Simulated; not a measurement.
# Relaxation: CuO

The command:

```bash
dft run input.yaml --threads 2 --pin off --max-ram 3584MiB --backend cpu --events-out ev --progress --plain --runs-dir out
```

input.yaml:

```yaml
crystal:
  lattice:
    - [0.0, 2.150932, 2.150932]
    - [2.150932, 0.0, 2.150932]
    - [2.150932, 2.150932, 0.0]
  atoms:
    - { symbol: O, position: [0.5, 0.5, 0.5] }
    - { symbol: Cu, position: [0.0, 0.0, 0.0], spin: 1, spin_axis: [0.70711, 0.70711, 0.0] }
kpoints:
  mp_grid: { grid: [9, 9, 9], shift: [0, 0, 0] }
magnetization:
  noncollinear: true
  spin_orbit: true
scf:
  occupations: { method: fermi_dirac }
  lower_state_search: "off"
hamiltonian:
  pseudopotentials: { kind: paw_fr }
  xc: lda
basis:
  ecutwfc: 420
  fft_grid_basis: typed
relax:
  max_steps: 80
  cell: { p_target: 0.0 }
output:
  forces: true
  stress: true
  eigenvalues: true
  bader: true
  populations: true
  elf: true
  write_potential: true
  volumetric_format: npy
  dos:
    e_range: [-12, 8]
    de: 0.05
    projected: { site_lists: { Cu: [Cu], O: [O] } }
    method: { smearing: { sigma: 0.1, scheme: gaussian } }
checkpoint:
  read: saved_state
```

Origin of the cell: a known structure type with other elements, at an estimated volume, so it need not be a known compound.

The smearing width isn't typed, so it takes its default of 0.1 eV.

The saved state is a converged single point of the same cell.

Steps («new basis» is an SCF on plane waves selected anew at the same cell):

```
step  ΔF (meV/atom)  max force component (eV/Å)  P (GPa)  volume (Å³)  SCF iterations   step was
   1            0.0                       0.000   -21.44        19.90              20   accepted
   2          -74.1                       0.000   -10.66        18.54              10   accepted
   3          -93.5                       0.000     3.05        17.37               9   accepted
   4          -93.7                       0.000    -0.28        17.62               8   accepted
   5          -93.8                       0.000    -0.01        17.60               7   accepted
   6          -89.0                       0.000    -0.75        17.60               7  new basis
   7          -89.3                       0.000     0.01        17.54               8   accepted
   8          -89.0                       0.000    -0.01        17.54               5  new basis
```

The starting structure.

Space group Fm-3m (No. 225); the run's cell has a = 3.042 Å, b = 3.042 Å, c = 3.042 Å, α = 60.00°, β = 60.00°, γ = 60.00°. Shortest distances: Cu–O 2.15 Å, O–O 3.04 Å, Cu–Cu 3.04 Å.

The relaxed structure.

Space group Fm-3m (No. 225); the run's cell has a = 2.916 Å, b = 2.916 Å, c = 2.916 Å, α = 60.00°, β = 60.00°, γ = 60.00°. Shortest distances: Cu–O 2.06 Å, O–O 2.92 Å, Cu–Cu 2.92 Å.

```
CELL_PARAMETERS angstrom
0.00000 2.06214 2.06214
2.06214 0.00000 2.06214
2.06214 2.06214 0.00000
ATOMIC_POSITIONS crystal
O 0.50000 0.50000 0.50000
Cu 0.00000 0.00000 0.00000
```

```yaml
Free_energy_lowered_by: 89.0 meV/atom
Volume_change: -11.88 %
Final_pressure: -0.01 GPa
Relaxation_steps_listed: 8
```

Caveats: a starting moment was lost; no moments, though an odd count or open d shells may carry them; the relaxation held the start's symmetry, so the end may be a saddle point.

The run took 2.2 min on 2 threads of Arm Neoverse V2 (shared host), peak memory 0.51 GiB, from a saved density.
